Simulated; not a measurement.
input.yaml

```yaml
crystal:
  lattice:
    - [2.4881347145, 0.0, 0.0]
    - [-1.2440673573, 2.1547878708, 0.0]
    - [0.0, 0.0, 4.0778042648]
  atoms:
    - { symbol: Ni, position: [0.3333333333, 0.6666666667, 0.25], spin: 0.707 }
    - { symbol: Ni, position: [0.6666666667, 0.3333333333, 0.75], spin: 0.707 }
hamiltonian:
  xc: pbe
  pseudopotentials:
    kind: paw
    paw:
      Ni: "pseudopotentials/Ni.paw"
basis:
  ecutwfc: 420
  fft_grid_basis: typed
kpoints:
  mp_grid: { grid: [24, 24, 13], shift: [0, 0, 0] }
magnetization:
  spin_polarized: true
scf:
  occupations: { method: fermi_dirac, width: 0.05 }
```

and its output:

```
Engine: dft, x86_64-unknown-linux-gnu
Pseudopotentials: kind: paw
Pseudopotential: Ni, paw, valence charge 18, recommended cutoff 420 eV (normal) 
Functional definition: PBE
  parameter kappa = 0.804
  parameter beta = 0.06672455060314922
  exchange = pbe_x(kappa = kappa, mu = beta*pi^2/3)
  correlation = pbe_c(beta = beta)
Crystal: 2 atoms, lattice volume = 21.863 Å³
Basis set: ecut = 420 eV, 391 PW (Γ)
Bands: 23, of which v1, the nominal top of the filled ones, is band 18 counted from 1 (17 counted from 0)
Symmetry: 24 space group operations
Space group: P63/mmc (ITA 194), of the structure as read, at distance tolerance 2.8e-5 Å
Magnetic group: BNS 194.263 (UNI 1493), of the structure as read, at distance tolerance 2.8e-5 Å
k-points: 427 of 7488
Non-local potential: Ni, projectors of the file, l = 0: 3, l = 1: 2, l = 2: 3, l = 3: 1
PAW form: soft (Blöchl's): semilocal exchange-correlation on the pseudo side does not see the compensation charge
PAW one-centre angular grid: Ni, 590 points (default); XC on 64 Gauss nodes
Initial density: superposition of atomic densities (chi_scale 0.1, normalization cell)
Starting moments: Σ|m| = 1.414 μB on 2 of 2 sites
Initial wavefunctions: pseudopotential atomic-orbital guess
Functional: x = pbe(κ = 0.804, μ = 0.2195149727645171), c = pbe(β = 0.06672455060314922)
iter 1 solved again at ethr=2.79e-3 eV; its pass at ethr=3.10e-3 eV (dr2=1.00e0 eV) is discarded
SCF iter   1: F=—  HF=-11677.890761 eV  |F-HF|=—  |Δ(HF+E_count)|=         —  Δρ=8.86e-2 (↑1.21e-2 ↓8.86e-2)  dr2=1.00e0  dr2_m=4.41e-1  M=1.750 μB ∫|m|=1.840 μB  β_m=0.30  ethr=2.79e-3  ⟨swp⟩=1.0  Hψ=99771  notcnv=0
Mixer restart at iter 1: flushing history
SCF iter   2: F=—  HF=-11677.750636 eV  |F-HF|=—  |Δ(HF+E_count)|=   1.40e-1  Δρ=3.19e-2 (↑3.19e-2 ↓1.92e-2)  dr2=2.61e-2  dr2_m=1.17e-1  M=1.610 μB ∫|m|=1.724 μB  β_m=0.33  ethr=2.79e-3  ⟨swp⟩=2.0  Hψ=30050  notcnv=0
SCF iter   3: F=—  HF=-11678.394867 eV  |F-HF|=—  |Δ(HF+E_count)|=   6.44e-1  Δρ=2.01e-2 (↑2.01e-2 ↓4.65e-3)  dr2=4.15e-2  dr2_m=1.73e-2  M=1.505 μB ∫|m|=1.640 μB  β_m=0.50  ethr=7.25e-5  ⟨swp⟩=2.4  Hψ=40979  notcnv=0  defer=82
SCF iter   4: F=—  HF=-11679.144758 eV  |F-HF|=—  |Δ(HF+E_count)|=   7.50e-1  Δρ=1.92e-2 (↑1.11e-2 ↓1.92e-2)  dr2=1.12e-1  dr2_m=5.22e-3  M=1.368 μB ∫|m|=1.531 μB  β_m=0.26  ethr=7.25e-5  ⟨swp⟩=2.3  Hψ=37318  notcnv=0  defer=91
SCF iter   5: F=—  HF=-11679.213108 eV  |F-HF|=—  |Δ(HF+E_count)|=   6.84e-2  Δρ=3.06e-3 (↑1.50e-3 ↓3.06e-3)  dr2=5.32e-4  dr2_m=8.44e-4  M=1.382 μB ∫|m|=1.542 μB  β_m=0.54  ethr=7.25e-5  ⟨swp⟩=2.1  Hψ=36126  notcnv=0  defer=145
SCF iter   6: F=—  HF=-11679.396758 eV  |F-HF|=—  |Δ(HF+E_count)|=   1.84e-1  Δρ=1.74e-3 (↑1.45e-3 ↓1.74e-3)  dr2=1.33e-3  dr2_m=3.08e-5  M=1.313 μB ∫|m|=1.488 μB  β_m=0.71  ethr=1.48e-6  ⟨swp⟩=2.2  Hψ=42748  notcnv=0  defer=157
SCF iter   7: F=—  HF=-11679.404025 eV  |F-HF|=—  |Δ(HF+E_count)|=   7.27e-3  Δρ=1.43e-3 (↑7.73e-4 ↓1.43e-3)  dr2=6.29e-4  dr2_m=3.23e-5  M=1.304 μB ∫|m|=1.480 μB  β_m=0.86  ethr=1.48e-6  ⟨swp⟩=2.0  Hψ=30957  notcnv=0  defer=157
SCF iter   8: F=—  HF=-11679.405004 eV  |F-HF|=—  |Δ(HF+E_count)|=   9.79e-4  Δρ=1.11e-4 (↑1.11e-4 ↓3.95e-5)  dr2=2.17e-6  dr2_m=4.84e-7  M=1.300 μB ∫|m|=1.477 μB  β_m=0.93  ethr=1.48e-6  ⟨swp⟩=2.4  Hψ=32653  notcnv=0  defer=165
SCF iter   9: F=—  HF=-11679.405005 eV  |F-HF|=—  |Δ(HF+E_count)|=   1.33e-6  Δρ=4.45e-5 (↑1.78e-5 ↓4.45e-5)  dr2=1.22e-7  dr2_m=1.87e-7  M=1.300 μB ∫|m|=1.477 μB  β_m=0.96  ethr=6.02e-9  ⟨swp⟩=2.0  Hψ=33583  notcnv=0  defer=165
SCF iter  10: F=—  HF=-11679.405005 eV  |F-HF|=—  |Δ(HF+E_count)|=   4.04e-8  Δρ=4.88e-6 (↑4.88e-6 ↓4.23e-6)  dr2=6.63e-10  dr2_m=3.92e-9  M=1.300 μB ∫|m|=1.477 μB  β_m=0.95  ethr=3.39e-10  ⟨swp⟩=1.5  Hψ=23685  notcnv=0  defer=165
SCF iter  11: F=-11679.405005 eV  HF=-11679.405005 eV  |F-HF|=9.93e-9  |Δ(HF+E_count)|=   2.57e-9  Δρ=6.42e-6 (↑3.32e-6 ↓6.42e-6)  dr2=1.17e-8  dr2_m=5.78e-10  M=1.300 μB ∫|m|=1.477 μB  ethr=1.84e-12  ⟨swp⟩=1.2  Hψ=59035  notcnv=0
SCF 1 converged in 11 iterations: F = -11679.405005 eV  dr2 = 1.17e-8
SCF converged after 11 iterations
Magnetization: 1.2995 μB (18.6498 up, 17.3502 down)
Absolute magnetization: 1.4784 μB (∫|ρ↑−ρ↓|, with the PAW one-centre terms)
Spin contamination: 0.0139 ħ² per cell (⟨S²⟩ above its minimum at these occupations)
Per-site moments (μB) at R_I (Å): [(0.6880125636200226, 1.0263555697324547), (0.6880125636200228, 1.0263555697324547)]
Free energy (F): -11679.405005 eV
Harris-Foulkes:  -11679.405005 eV  (|F-HF|=9.93e-9)
Internal energy: -11679.369741 eV  (E = F + TS)
E sigma→0 (E₀):  -11679.387373 eV
Entropy (-TS):   -0.035264 eV (-17.632 meV/atom)
Fermi energy:    18.105971 eV
--- Per-component energies (eV) ---
  E_band       = -571.591554
  E_kinetic    = 564.075102
  E_local      = -6890.811507  (includes V_loc(G=0)·N_el)
  E_nonlocal   = 1271.463504
  E_hartree    = 2876.375688
  E_xc         = -169.487161
  E_vxc        = -218.546940  (∫ρ·V_xc dr)
  E_paw        = -3259.511570  (= ΣΔE_a)
  E_vpaw       = -1050.512376  (= ΣTr[D̂ρ^β])
  E_aug_tail   = 0.001050  (compensation charges beyond the density's cutoff)
  E_ewald      = -6071.474848
  E_smearing   = -0.035264  (= −TS)
  E_closure    = -0.000000  (closes the sum)
  Σ components = -11679.405005   (vs F -11679.405005, Δ=0.00e0)
```

Cost: the run behind this (2 atoms in its input) took 55 s of wall time on one thread (processor not recorded). The program was a development build.
